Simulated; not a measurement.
HfTe2, CdI2 type was relaxed with 3 functionals in a plane-wave code, cell and atoms free, the symmetry of the start kept (meshes: PBE-D3(BJ) 6×6×4, r2SCAN+rVV10 12×12×4, PBE-D4 12×12×4). Calculated for a static, non-magnetic cell.

The r2SCAN+rVV10 result:
```cif
data_structure
_symmetry_space_group_name_H-M 'P-3m1'
_symmetry_Int_Tables_number 164
_cell_length_a 3.9743
_cell_length_b 3.9743
_cell_length_c 6.7601
_cell_angle_alpha 90.000
_cell_angle_beta 90.000
_cell_angle_gamma 120.000
_cell_volume 92.47
loop_
_atom_site_label
_atom_site_type_symbol
_atom_site_symmetry_multiplicity
_atom_site_Wyckoff_symbol
_atom_site_fract_x
_atom_site_fract_y
_atom_site_fract_z
_atom_site_occupancy
Hf1 Hf 1 a 0.00000 0.00000 0.00000 1
Te1 Te 2 d 0.33333 0.66667 0.25810 1
```

The symmetry is P-3m1 (No. 164, trigonal); conventional cell a = 3.974 Å, c = 6.760 Å, 30.82 Å³ an atom. Hf has 6 Te at 2.88 Å; Te has 3 Hf at 2.88 Å.

**Question.** How does the cell change with PBE-D3(BJ)?

**Answer.** a = 3.890 Å, c = 6.596 Å; the volume differs by -6.5 % from r2SCAN+rVV10's. Around Hf lie 6 Te at 2.87 Å; around Te lie 3 Hf at 2.87 Å.

**Question.** How does the cell change with PBE-D4?

**Answer.** a = 3.903 Å, c = 6.608 Å; the volume differs by -5.7 % from r2SCAN+rVV10's. Hf has 6 Te at 2.88 Å; Te has 3 Hf at 2.88 Å.

The cell is metallic with PBE-D3(BJ), r2SCAN+rVV10, PBE-D4, and these meshes limit the relaxed cells of a metal.

Wall time of the runs with 3 atoms in the input: PBE band structure, 8.8 s; PBE-D3(BJ) relaxation, 16 s; PBE-D4 relaxation, 35 s; r2SCAN+rVV10 relaxation, 81 s. They ran on 2 threads (processor not recorded). The times give a sense of scale, and aren't a controlled comparison. The program was a development build.
